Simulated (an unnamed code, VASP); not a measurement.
**Ga: VASP beside the unnamed code**

```
CELL_PARAMETERS angstrom
5.01193 0.00000 0.00000
-2.50597 4.34046 0.00000
0.00000 0.00000 3.07253
ATOMIC_POSITIONS crystal
Ga 0.00000 0.00000 0.00000
Ga 0.33333 0.66667 0.50000
Ga 0.66667 0.33333 0.50000
```

Alike in both runs: task relaxation of cell and atoms; functional r2SCAN; k mesh 6 × 6 × 6; occupations gaussian, width 0.1 eV; no spin polarisation.

|  | VASP | unnamed code |
| --- | --- | --- |
| version | VASP 6.6.1 | unnamed code |
| potentials or method | VASP PAW PBE potentials, release 64 (Ga_d) | scalar-relativistic, plane waves, PAW |
| plane-wave cutoff (eV) | 600 | 500 |
| valence electrons in the cell | 39 | 39 |

VASP gave:

* gap on the k mesh at the Fermi level, each at its own relaxed structure (eV): none
* relaxed volume (Å³/atom): 18.24
* relaxed cell length with the largest relative difference (Å): 2.835
* energy change over the relaxation (meV/atom): -114

Task: What did the unnamed code give for the same quantities?

Result: gap on the k mesh at the Fermi level, each at its own relaxed structure (eV): none; relaxed volume (Å³/atom): 18.23; relaxed cell length with the largest relative difference (Å): 2.830; energy change over the relaxation (meV/atom): -112.

A gap of «none» marks a metal or a gap that the smearing closes.

Caveats: the volume moved by over 15 % (VASP); the PAW data sets were made with another functional, which shifts forces and pressure a little (VASP).
